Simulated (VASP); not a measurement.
# CoO: spin-polarised run without U

CoO, I4/mmm (no. 139), 4 atoms in the cell. PBEsol; PAW potentials Co, O (PBE set).

Form of DFT+U: none; U: none; Moments started: antiparallel.

## Input

INCAR:
```
PREC = Accurate
ENCUT = 520
EDIFF = 1E-6
NELM = 200
ALGO = Normal
ISMEAR = 0
SIGMA = 0.05
LREAL = F
LASPH = T
LMAXMIX = 4
LORBIT = 11
LWAVE = F
LCHARG = F
GGA = PS
ISPIN = 2
MAGMOM = 3 -3 0 0
ISIF = 2
AMIX = 0.2
BMIX = 1E-4
AMIX_MAG = 0.8
BMIX_MAG = 1E-4
```

KPOINTS:
```
k-points
0
Gamma
  9 9 5
```

POSCAR:
```
CoO
1.0
    1.5080000000     -1.5080000000     -2.1072475377
   -1.5080000000     -1.5080000000      2.1072475377
   -3.0160000000      0.0000000000     -4.2144950754
Co O
2 2
Direct
    0.5000000000      0.5000000000      0.5000000000
    0.0000000000      0.0000000000      0.0000000000
    0.2500000000      0.7500000000      0.2500000000
    0.7500000000      0.2500000000      0.7500000000
```

Commands:
```
cat potpaw_PBE.64/Co/POTCAR potpaw_PBE.64/O/POTCAR > POTCAR
mpirun -np 4 vasp_std > vasp.out
```

## Result

- Gap (eV): 0.00
- Largest site moment (muB): 2.41

The moments started antiparallel.

Limits: The cell is the same for all forms and was relaxed for none; one set of starting moments was run, so another spin state or magnetic order may lie lower; functionals without U often close the gap of such magnetic crystals.

VASP 6.6.1 took 48 s on 4 cores (Intel Xeon Platinum 8259CL @ 2.50GHz (Skylake/Cascade Lake)), a shared host.
